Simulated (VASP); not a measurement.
Crystal: InGaAs2.

```xyz
16
Lattice="0.0000 5.8600 5.8600 5.8600 0.0000 5.8600 5.8600 5.8600 0.0000" Properties=species:S:1:pos:R:3 pbc="T T T"
In    0.0000    0.0000    0.0000
In    2.9300    0.0000    2.9300
In    5.8600    2.9300    2.9300
In    5.8600    5.8600    5.8600
Ga    2.9300    2.9300    0.0000
Ga    0.0000    2.9300    2.9300
Ga    2.9300    5.8600    2.9300
Ga    2.9300    2.9300    5.8600
As    1.4650    1.4650    1.4650
As    4.3950    4.3950    1.4650
As    4.3950    1.4650    4.3950
As    7.3250    4.3950    4.3950
As    1.4650    4.3950    4.3950
As    4.3950    7.3250    4.3950
As    4.3950    4.3950    7.3250
As    7.3250    7.3250    7.3250
```

The cell comes from a database or a generator and needn't be the stable form of this composition.

| Item | Value |
| --- | --- |
| Program | VASP 6.6.1 |
| Task | relaxation of cell and atoms |
| Functional | PBE |
| Potentials or basis | VASP PAW PBE potentials, release 64 (In_d, Ga_d, As) |
| Cutoff | 520 eV |
| k mesh | 4 × 4 × 4 |
| Occupations | gaussian, width 0.03 eV |
| Spin | no spin polarisation |

At the start: pressure 4.4 GPa; volume 25.15 Å³/atom.

**Question.** How do energy, volume and symmetry change on relaxing?

**Answer.** Over 9 steps the energy falls by 52.6 meV/atom and the volume is 26.67 Å³/atom (+6.0 %); space group Ima2 (No. 46, to 0.05 Å).

The path:
```
step  energy change (eV)  largest force (eV/Å)  pressure (GPa)  volume (Å³)
   1              0.0000                1.4194            4.35       402.46
   2             -0.6788                0.4182           -1.75       443.59
   3             -0.7020                0.5328           -0.96       436.61
   4             -0.8137                0.2569           -0.39       430.52
   5             -0.8398                0.0805            0.12       425.82
   6             -0.8398                0.0773            0.10       426.04
   7             -0.8418                0.0360           -0.03       426.99
   8             -0.8418                0.0315           -0.06       427.17
   9             -0.8422                0.0088            0.00       426.70
```

Final structure:
```cif
data_structure
_symmetry_space_group_name_H-M 'P 1'
_symmetry_Int_Tables_number 1
_cell_length_a 8.4476
_cell_length_b 8.4476
_cell_length_c 8.4523
_cell_angle_alpha 59.982
_cell_angle_beta 59.982
_cell_angle_gamma 60.095
_cell_volume 426.70
loop_
_atom_site_label
_atom_site_type_symbol
_atom_site_fract_x
_atom_site_fract_y
_atom_site_fract_z
_atom_site_occupancy
In1 In 0.99931 0.00083 0.99993 1
In2 In 0.99946 0.49946 0.00054 1
In3 In 0.99946 0.49946 0.50054 1
In4 In 0.50083 0.49931 0.49993 1
Ga1 Ga 0.00042 0.99991 0.49984 1
Ga2 Ga 0.49971 0.99971 0.00029 1
Ga3 Ga 0.49971 0.99971 0.50029 1
Ga4 Ga 0.49991 0.50042 0.99984 1
As1 As 0.13451 0.11536 0.13475 1
As2 As 0.13451 0.11536 0.61538 1
As3 As 0.14041 0.61993 0.11983 1
As4 As 0.11993 0.64041 0.61983 1
As5 As 0.61149 0.12962 0.12945 1
As6 As 0.62962 0.11149 0.62945 1
As7 As 0.61536 0.63451 0.11538 1
As8 As 0.61536 0.63451 0.63475 1
```

The PBE cell relaxation behind this (16 atoms in its input) took 62 min (wall time) on one MPI rank of AMD EPYC 9R45 (Zen 5). Command: `mpirun -np 1 vasp_std > vasp.out`. The host was shared with other jobs, which can slow a run.
